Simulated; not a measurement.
**Bi: from a trial structure to a relaxed crystal**

The calculation used an electronic-structure code, DFT r2SCAN, scalar-relativistic, plane waves, PAW. Cutoff 500 eV, Γ-centred k mesh, Gaussian smearing, no spin polarisation in the final step.

The start puts Bi on the alpha-mercury structure type (R-3m, No. 166), at a guessed volume.

```
CELL_PARAMETERS angstrom
1.94722 1.12423 2.51450
-1.94722 1.12423 2.51450
0.00000 -2.24846 2.51450
ATOMIC_POSITIONS crystal
Bi 0.00000 0.00000 0.00000
```

Steps on the 15×15×15 mesh (1 atom). 9 of 9 steps are shown, and the free energy counts from the last. Trial steps that were taken back and renewals of the plane-wave basis can be among the rows.

| step | ΔF (meV/atom) | V (Å³/atom) | P (GPa) |
| --- | --- | --- | --- |
| 1 | 190.8 | 33.03 | -1.12 |
| 2 | 174.0 | 32.15 | 0.70 |
| 3 | 138.5 | 32.22 | 1.53 |
| 4 | 91.1 | 32.44 | 2.04 |
| 5 | 44.9 | 32.70 | 2.31 |
| 6 | 9.7 | 34.23 | 0.17 |
| 7 | 3.0 | 34.08 | 0.49 |
| 8 | 2.2 | 34.41 | -0.01 |
| 9 | 0.0 | 34.41 | 0.02 |

A final relaxation ran on a 15×15×15 mesh. The relaxed crystal, Pm-3m (No. 221):

```
Bi
1.0
     3.25271    0.00000    0.00000
     0.00000    3.25271    0.00000
     0.00000    0.00000    3.25271
Bi
1
Direct
  0.00000 0.00000 0.00000
```

| Quantity | Value |
| --- | --- |
| Volume per atom | 34.41 Å³ |
| Density | 10.08 g/cm³ |
| Energy over the standard structure | 0.07 eV/atom |
| Gap on the 15×15×15 mesh | 0 eV (a metal) |

Energies count from the standard state of Bi at the same level.

The final run used a 15×15×15 mesh on its 1-atom cell and 0.10 eV smearing. For metals, differences of a few meV/atom aren't resolved. Spin–orbit coupling is left out.

Symmetry constrained the relaxation, so the result can be a saddle point.

Time and hardware: 3 timed runs behind this needed 2.6 s to 2.6 min of wall time each, on one thread (processor not recorded). Of these: r2SCAN single point, 2.6 s; r2SCAN cell relaxation, 2.6 min. The times give a sense of scale, and aren't a controlled comparison. The program was a development build.
